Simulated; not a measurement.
**TaH3: before and after**

Level of theory: DFT PBE, scalar-relativistic, plane waves, PAW. All cells share a 420 eV cutoff and Γ-centred k meshes spaced at most 0.3 Å⁻¹ (0.19 for metals, 2π included).

The start was the Ni3Sn (D0_19) type (P6_3/mmc, No. 194), relaxed within its symmetry. A cell of 8 atoms (1 times the primitive one) was then disturbed at random, relaxed without symmetry and relaxed once more on a fine mesh. For metals, differences of a few meV/atom aren't resolved. Spin–orbit coupling is left out.

Before:

```
Ta H
1.0
     4.72666    0.00000    0.00000
    -2.36333    4.09341    0.00000
     0.00000    0.00000    2.92531
Ta H
2 6
Direct
  0.33333 0.66667 0.25000
  0.66667 0.33333 0.75000
  0.82591 0.65183 0.25000
  0.17409 0.82591 0.75000
  0.34817 0.17409 0.25000
  0.17409 0.34817 0.75000
  0.82591 0.17409 0.25000
  0.65183 0.82591 0.75000
```

After:

```cif
data_structure
_symmetry_space_group_name_H-M 'C2'
_symmetry_Int_Tables_number 5
_cell_length_a 8.4698
_cell_length_b 4.8655
_cell_length_c 3.0905
_cell_angle_alpha 90.000
_cell_angle_beta 95.316
_cell_angle_gamma 90.000
_cell_volume 126.81
loop_
_atom_site_label
_atom_site_type_symbol
_atom_site_symmetry_multiplicity
_atom_site_Wyckoff_symbol
_atom_site_fract_x
_atom_site_fract_y
_atom_site_fract_z
_atom_site_occupancy
Ta1 Ta 4 c 0.82311 0.40919 0.67605 1
H1 H 4 c 0.80908 0.01907 0.83280 1
H2 H 4 c 0.94671 0.31537 0.22477 1
H3 H 4 c 0.61913 0.25835 0.55788 1
```

Is this a distortion of the same structure or a reconstruction, and what lowers the energy?

A reconstruction, from P6_3/mmc (No. 194) to C2 (No. 5). Each H has on average 2.7 Ta contacts in place of 4, shorter on average (2.16 → 1.95 Å).

What does it gain?

73 meV/atom, with the volume going from 7.07 to 7.93 Å³/atom. Against the elements the energy goes from 0.08 to 0.00 eV/atom.

Cost: 4 runs of about 10 core-minutes in all, on Arm Neoverse V2 (shared hosts).